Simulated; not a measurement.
Method: DFT PBE, scalar-relativistic, plane waves, PAW. Several structures of YbIr2 from a search were relaxed, and the powder pattern of one of them was computed from 10° to 70° in 2θ (λ = 1.5406 Å).

Cu Kα1 powder pattern (kinematic, no thermal factors).
2θ (°) (relative intensity): 21.98 (15), 32.97 (100), 42.70 (58), 44.81 (17), 48.53 (11), 54.98 (24), 63.62 (36)

Question: Which structure gives it?
A.

```cif
data_structure
_symmetry_space_group_name_H-M 'Cmcm'
_symmetry_Int_Tables_number 63
_cell_length_a 9.8560
_cell_length_b 5.2030
_cell_length_c 4.5997
_cell_angle_alpha 90.000
_cell_angle_beta 90.000
_cell_angle_gamma 90.000
_cell_volume 235.88
loop_
_atom_site_label
_atom_site_type_symbol
_atom_site_symmetry_multiplicity
_atom_site_Wyckoff_symbol
_atom_site_fract_x
_atom_site_fract_y
_atom_site_fract_z
_atom_site_occupancy
Yb1 Yb 4 c 0.00000 0.75387 0.75000 1
Ir1 Ir 8 g 0.77918 0.12978 0.75000 1
```

B.

```cif
data_structure
_symmetry_space_group_name_H-M 'Fd-3m:1'
_symmetry_Int_Tables_number 227
_cell_length_a 7.5511
_cell_length_b 7.5511
_cell_length_c 7.5511
_cell_angle_alpha 90.000
_cell_angle_beta 90.000
_cell_angle_gamma 90.000
_cell_volume 430.56
loop_
_atom_site_label
_atom_site_type_symbol
_atom_site_symmetry_multiplicity
_atom_site_Wyckoff_symbol
_atom_site_fract_x
_atom_site_fract_y
_atom_site_fract_z
_atom_site_occupancy
Yb1 Yb 8 a 0.50000 0.00000 0.50000 1
Ir1 Ir 16 d 0.12500 0.62500 0.12500 1
```

C.

```cif
data_structure
_symmetry_space_group_name_H-M 'P6/mmm'
_symmetry_Int_Tables_number 191
_cell_length_a 4.2314
_cell_length_b 4.2314
_cell_length_c 4.0416
_cell_angle_alpha 90.000
_cell_angle_beta 90.000
_cell_angle_gamma 120.000
_cell_volume 62.67
loop_
_atom_site_label
_atom_site_type_symbol
_atom_site_symmetry_multiplicity
_atom_site_Wyckoff_symbol
_atom_site_fract_x
_atom_site_fract_y
_atom_site_fract_z
_atom_site_occupancy
Yb1 Yb 1 a 0.00000 0.00000 0.00000 1
Ir1 Ir 2 d 0.66667 0.33333 0.50000 1
```

Answer: C. Its strongest line, at 2θ = 32.97°, has d = λ/(2 sin θ) = 2.715 Å and is the (1 0 1) reflection of the conventional P6/mmm cell with a = 4.231 Å, c = 4.042 Å. The others have their strongest lines at 37.8° (Cmcm); 39.6° (Fd-3m). In energy it lies 301 meV/atom above the lowest of those shown.

These are computed cells and needn't be stable.

Run times: 3 of the runs behind this (PBE cell relaxation; inputs of 3 to 6 atoms) took 66 s to 7.3 min of wall time each, on one thread of Arm Neoverse V1. Launch command: `dft run input.yaml --threads 1 --pin off --max-ram 2560MiB --backend cpu --events-out ev --progress --plain --runs-dir out`. The hosts were shared, so the times are rough. The program was a development build.
